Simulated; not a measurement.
**LaSb: the cell at several levels of theory**

The task here is to estimate one member of a computed series from the others.

Program: an electronic-structure code. PAW datasets, plane waves, zero pressure. No spin polarisation and no zero-point or thermal motion.

## The cell

This is the cell as the run starts from it, not yet at rest; its lengths are not the crystal's.

The symmetry is Fm-3m (No. 225, cubic); a = 7.221 Å in the conventional setting, 47.07 Å³ an atom. Around La lie 6 Sb at 3.61 Å; around Sb lie 6 La at 3.61 Å.

As a file:

```cif
data_structure
_symmetry_space_group_name_H-M 'Fm-3m'
_symmetry_Int_Tables_number 225
_cell_length_a 7.2214
_cell_length_b 7.2214
_cell_length_c 7.2214
_cell_angle_alpha 90.000
_cell_angle_beta 90.000
_cell_angle_gamma 90.000
_cell_volume 376.59
loop_
_atom_site_label
_atom_site_type_symbol
_atom_site_symmetry_multiplicity
_atom_site_Wyckoff_symbol
_atom_site_fract_x
_atom_site_fract_y
_atom_site_fract_z
_atom_site_occupancy
La1 La 4 a 0.00000 0.00000 0.00000 1
Sb1 Sb 4 b 0.50000 0.00000 0.00000 1
```

Set-up of the first run:

File input.yaml:

```yaml
crystal:
  lattice:
    - [0.0, 3.610715, 3.610715]
    - [3.610715, 0.0, 3.610715]
    - [3.610715, 3.610715, 0.0]
  atoms:
    - { symbol: La, position: [0.0, 0.0, 0.0] }
    - { symbol: Sb, position: [0.5, 0.5, 0.5] }
kpoints:
  mp_grid: { grid: [6, 6, 6] }
hamiltonian:
  xc: pbe
scf:
  occupations: { method: fermi_dirac, width: 0.02 }
relax:
  f_tol: 0.005
  cell: {}
```

Command:

```console
dft run input.yaml --threads 2 --pin off --max-ram 2211MiB --backend cpu --events-out ev --progress --plain --runs-dir out
```

Among the steps run: Relaxing with PBE; Relaxing with r2SCAN; PBEsol: cell and atoms; Relaxation with LDA; Relaxation with HSE06.

One of the session's tables, all rows but one given; the rest of the session is left out.

It belongs to the step «The cells side by side». 

```
 level  a (Å)  volume (Å³/atom)
   PBE      ?                 ?
r2SCAN  6.563            35.332
PBEsol  6.457            33.658
   LDA  6.406            32.861
 HSE06  6.533            34.848
```

Estimate the missing values for PBE.

The run gave: a (Å): 6.553; volume (Å³/atom): 35.169. In the column «a (Å)» it lies between HSE06 (6.533) and r2SCAN (6.563).

From the start to the first minimum the volume moved by -25.3 %. The volume runs from LDA (least) to r2SCAN (most), a spread of 7.5 %, or 2.4 % in length if all axes shared it alike. LDA's volume lies 6.6 % below PBE's. The meshes differ: PBE 6×6×6, r2SCAN 6×6×6, PBEsol 6×6×6, LDA 6×6×6, HSE06 4×4×4.

Limits of these values: Warnings in the runs' records: filled band counts differ across k points.

Wall time of the runs with 2 atoms in the input: PBEsol relaxation, 3.8 s; LDA relaxation, 4.1 s; PBE relaxation, 5.1 s; r2SCAN relaxation, 7.8 s; HSE06 relaxation, 53 s. They ran on 2 threads (processor not recorded). The times give a sense of scale, and aren't a controlled comparison. The program was a development build.
